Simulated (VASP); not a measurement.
# Bi₂Te₃: transport in the constant relaxation-time approximation

Bi₂Te₃, R-3m (no. 166), 5 atoms in the cell. PBEsol, Boltzmann transport, constant relaxation time; PAW potentials Bi_d, Te (PBE set).

Dense mesh (KPOINTS_ELPH): 17 × 17 × 17.

## Input

INCAR:
```
SYSTEM = Bi2Te3
PREC     = Accurate       ! precision mode
ENCUT    = 400            ! plane-wave cutoff, eV
EDIFF    = 1E-8           ! SCF threshold, eV
LREAL    = .FALSE.        ! projectors in reciprocal space
LASPH    = .TRUE.         ! aspherical terms in the spheres
LWAVE    = .FALSE.        ! write WAVECAR
LCHARG   = .FALSE.        ! write CHGCAR
ALGO     = Normal         ! electronic algorithm
NELM     = 100            ! most SCF steps
ISMEAR   = 0              ! smearing method
SIGMA    = 0.01           ! smearing width, eV
EFERMI   = MIDGAP       
GGA      = PS             ! functional
ELPH_MODE= TRANSPORT    
ELPH_SCATTERING_APPROX= CRTA         
TRANSPORT_RELAXATION_TIME= 1E-14        
ELPH_ISMEAR= -24          
ELPH_SELFEN_TEMPS= 100 200 300 400 500
ELPH_SELFEN_CARRIER_DEN= -5e19 -5e18 5e18 5e19
TRANSPORT_NEDOS= 2001         
ELPH_FERMI_NEDOS= 2001         
KPAR     = 4            
ELPH_NBANDS= 32            
```

KPOINTS:
```
Automatic mesh
0
Gamma
  5 5 5
  0 0 0
```

KPOINTS_ELPH:
```
Automatic mesh
0
Gamma
  17 17 17
  0 0 0
```

POSCAR:
```
Bi2Te3
1.0
    2.1930000000      1.2661291403     10.1656666667
   -2.1930000000      1.2661291403     10.1656666667
    0.0000000000     -2.5322582807     10.1656666667
Bi Te
2 3
Direct
    0.6000000000      0.6000000000      0.6000000000
    0.4000000000      0.4000000000      0.4000000000
    0.7905000000      0.7905000000      0.7905000000
    0.2095000000      0.2095000000      0.2095000000
    0.0000000000      0.0000000000      0.0000000000
```

Commands:
```
cat potpaw_PBE.64/Bi_d/POTCAR potpaw_PBE.64/Te/POTCAR > POTCAR
mpirun -np 4 vasp_std > vasp.out
```

## Result

- Electron mobility at 300 K (cm^2/(V s)): 216
- Hole mobility at 300 K (cm^2/(V s)): 184
- Electrons less holes for that mobility (10^18 cm^-3): 5.00
- Holes less electrons for that mobility (10^18 cm^-3): 5.00
- Seebeck coefficient under electron doping at 300 K (uV/K): -187
- Seebeck coefficient under hole doping at 300 K (uV/K): 269

Transport by carrier density, chemical potential or approximation:

| approximation | T (K) | electrons less holes (cm^-3) | conductivity (S/m) | mobility (cm^2/(V s)) | Seebeck (uV/K) |
|---|---|---|---|---|---|
| CRTA | 300 | -5.00e+19 | 1.26e+05 | 157 | 139.2 |
| CRTA | 300 | -5.00e+18 | 1.47e+04 | 184 | 269.0 |
| CRTA | 300 | 5.00e+18 | 1.73e+04 | 216 | -186.6 |
| CRTA | 300 | 5.00e+19 | 1.81e+05 | 226 | -114.0 |

Limits: Conductivity, mobility and heat conductivity scale with the typed relaxation time, here the same at all temperatures, so the change of scattering with temperature is missing; runs without spin-orbit coupling miss its shifts and splittings of the bands, which are large with heavy elements; mobilities and Seebeck coefficients hold at a net 5e+18 electrons or 5e+18 holes per cm3, the lowest densities typed.

VASP 6.6.1 took 1796 s on 4 cores (Intel Xeon Platinum 8259CL @ 2.50GHz (Skylake/Cascade Lake)), a shared host.
